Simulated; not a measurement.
# GdS (rocksalt structure, lowered slightly to R-3m when read at 0.01 Å)

Level of theory: DFT, PBE, scalar-relativistic, collinear spin; plane waves to 420 eV with PAW datasets, 10×10×5 k-mesh, Gaussian smearing of 0.05 eV; PAW files: the program's generated set soft_2.

```cif
data_structure
_symmetry_space_group_name_H-M 'P 1'
_symmetry_Int_Tables_number 1
_cell_length_a 3.9603
_cell_length_b 3.9603
_cell_length_c 7.9429
_cell_angle_alpha 60.093
_cell_angle_beta 60.093
_cell_angle_gamma 60.000
_cell_volume 88.21
loop_
_atom_site_label
_atom_site_type_symbol
_atom_site_fract_x
_atom_site_fract_y
_atom_site_fract_z
_atom_site_occupancy
Gd1 Gd 0.50000 0.50000 0.25000 1
S1 S 0.00000 0.00000 0.00000 1
Gd2 Gd 0.50000 0.50000 0.75000 1
S2 S 0.00000 0.00000 0.50000 1
```

The cell was built from a prototype; rock salt is the usual structure of such lanthanide and actinide compounds.

Magnetic state: antiferromagnetic, site spin moments Gd 6.84, -6.84 μB.

The cell above was scaled in volume, and shape and atoms were relaxed at each volume within its symmetry. Energies are counted from the cell above.

The cell is relaxed to zero pressure at this level.

```json
{"V (Å³/atom)": "20.84", "ΔE (meV/atom)": "19.1", "P (GPa)": "5.3", "largest moment (μB)": "6.84"}
{"V (Å³/atom)": "21.17", "ΔE (meV/atom)": "9.8", "P (GPa)": "3.7", "largest moment (μB)": "6.84"}
{"V (Å³/atom)": "21.61", "ΔE (meV/atom)": "2.4", "P (GPa)": "1.8", "largest moment (μB)": "6.84"}
{"V (Å³/atom)": "22.05", "ΔE (meV/atom)": "0.0", "P (GPa)": "0.0", "largest moment (μB)": "6.84"}
{"V (Å³/atom)": "22.49", "ΔE (meV/atom)": "2.2", "P (GPa)": "-1.6", "largest moment (μB)": "6.84"}
{"V (Å³/atom)": "22.94", "ΔE (meV/atom)": "8.5", "P (GPa)": "-3.0", "largest moment (μB)": "6.84"}
{"V (Å³/atom)": "23.60", "ΔE (meV/atom)": "24.8", "P (GPa)": "-4.8", "largest moment (μB)": "6.84"}
{"V (Å³/atom)": "24.26", "ΔE (meV/atom)": "47.9", "P (GPa)": "-6.4", "largest moment (μB)": "6.83"}
```

(1) What do the points give for the equilibrium volume, the bulk modulus and its pressure derivative (third-order Birch–Murnaghan)?

Answer:

(1) V0 = 22.05 Å³/atom, B0 = 83 GPa, B0′ = 4.6.

B0·V0 = 83.0 GPa × 22.05 Å³ = 11.42 eV/atom sets the scale: near the minimum ΔE ≈ ½ B0 V0 x², with x = V/V0 − 1, and a pressure of 0.8 GPa squeezes the volume by about 1 %. At the ends of the curve: x = −5.5 % predicts 17.2 meV/atom and the run gives 19.1; x = +10.0 % predicts 57.2 meV/atom and the run gives 47.9. Compression costs more and expansion less than the parabola says, since the crystal stiffens as it shrinks; B0′ measures that.

Without a U the 4f levels of Gd lie too near the Fermi level, so their share of the states there, and what hangs on it, is overstated. These numbers lack spin–orbit coupling. The run wasn't fully tested for a lower electronic state. Site moments are of spin, integrated over atomic spheres. The run is a metal.

Run times: 8 of the runs behind this (inputs of 4 atoms) took 27 s to 1.8 min of wall time each (median 29 s), on 2 threads of Intel Xeon Platinum 8259CL (Skylake/Cascade Lake). Launch command: `dft run input.yaml --threads 2 --pin off --max-ram 2662MiB --backend cpu --events-out ev --progress --plain --runs-dir out`. The hosts were shared with other jobs. The program was a development build.
